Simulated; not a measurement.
# Calculated core-electron binding energies for KY3F10

Cell: a measured structure from the Crystallography Open Database (COD), its atoms then relaxed with PBE in this cell; a hole's nearest image is 8.2 Å away.

Space group Fm-3m (No. 225); a = 11.5439 Å.

| site | Wyckoff | site symmetry | x | y | z |
| --- | --- | --- | --- | --- | --- |
| K1 | 8c | -43m | 0.7500 | 0.7500 | 0.7500 |
| Y3 | 24e | 4m.m | 0.7596 | 0.5000 | 0.5000 |
| F9 | 32f | .3m | 0.8875 | 0.8875 | 0.8875 |
| F17 | 48i | m.m2 | 0.5000 | 0.6660 | 0.6660 |

One atom of each set is listed; the run and its k-mesh use a cell of 28 atoms with edges of 8.16, 8.16, 8.16 Å.

The numbers come from a DFT calculation (PBE, plane waves and PAW, scalar-relativistic, 420 eV cutoff, Γ-centred 3×3×3 k-points, fixed occupations).

Each value is a total-energy difference between the cell with one core hole and the ground state (ΔSCF), counted from the top of the valence band. The cell with the hole is spin-polarised, as the shell with the hole is left with one unpaired spin. The periodic images are corrected with the calculated ε∞ = 2.45.

Ground-state potentials at the F nuclei, against atom 17:

```csv
atom,first shell,ΔV (V)
9,"3 Y at 2.36 Å, 1 K at 2.75 Å",0.64
17,"2 Y at 2.20 Å, angle 149°; also 2 K at 3.20 Å",0.00
```

Task: The potential gives the initial-state shift. What are the full F 1s shifts against atom 17, with the screening of the hole?

Result: atom 9: 0.62 eV (final-state part -0.02 eV).

The program doubts some values: the potential far from the hole hasn't levelled off. Shifts between sites are good to a few tenths of an eV; absolute PBE values can be off by an eV or more, and the 3d and 4f lines of heavy atoms by several eV. Multiplets, satellites and widths aren't calculated.

Time and hardware: the run behind this (28 atoms in its input) took 9.2 min (wall time) on one thread of Arm Neoverse V1. The command was `dft run input.yaml --threads 1 --pin off --max-ram 3072MiB --backend cpu --events-out ev --progress --plain --runs-dir out`. The host was shared, so the time is rough. The program was a development build.
